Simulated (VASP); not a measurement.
The system is CrBr2.

```
Cr Br
1.0
     0.00000    3.30753    3.30753
     3.30753    0.00000    3.30753
     3.30753    3.30753    0.00000
Cr Br
1 2
Cartesian
  0.0000 0.0000 0.0000
  1.6538 1.6538 1.6538
  4.9613 4.9613 4.9613
```

Measurements of this composition are mostly on another form, of space group No. 12.

Base run:

| Quantity | Value |
| --- | --- |
| Program | VASP 6.6.1 |
| Functional | PBEsol |
| Potentials or basis | VASP PAW PBE potentials, release 64 (Cr_pv, Br) |
| Cutoff | 520 eV |
| k mesh | 5 × 5 × 5 |
| Occupations | gaussian, width 0.05 eV |
| Spin | collinear spin, ferromagnetic start |
| Starting moments | [3.0, 0.0, 0.0] μB |
| Fixed moment | 3 μB |
| Hubbard terms | Cr d U = 7 eV |

Its results: pressure -1.5 GPa; net moment 3.00 μB per cell; site moments Cr +3.77; Br -0.31 μB.

**Question.** The run is repeated on the same cell with these changes: fixed moment from 3 μB to none; further incar settings from ALGO = Fast; EDIFF = 1e-07; NBANDS = 24 to ALGO = Fast; EDIFF = 1e-06. What comes out?

**Answer.** Pressure 1.8 GPa; net moment 4.00 μB per cell; site moments Cr +4.19; Br -0.22 μB.

Caveats: the PAW data sets were made with another functional, which shifts forces and pressure a little; the total moment is fixed, so each spin has its own Fermi level (some runs).

Of two timed runs behind this (PBEsol+U single point; inputs of 3 atoms), the shorter took 23 s of wall time and the longer 33 s, on one MPI rank of Intel Xeon 6975P-C (Granite Rapids). Launch command: `mpirun -np 1 vasp_std > vasp.out`. The hosts were shared with other jobs, which can slow a run.
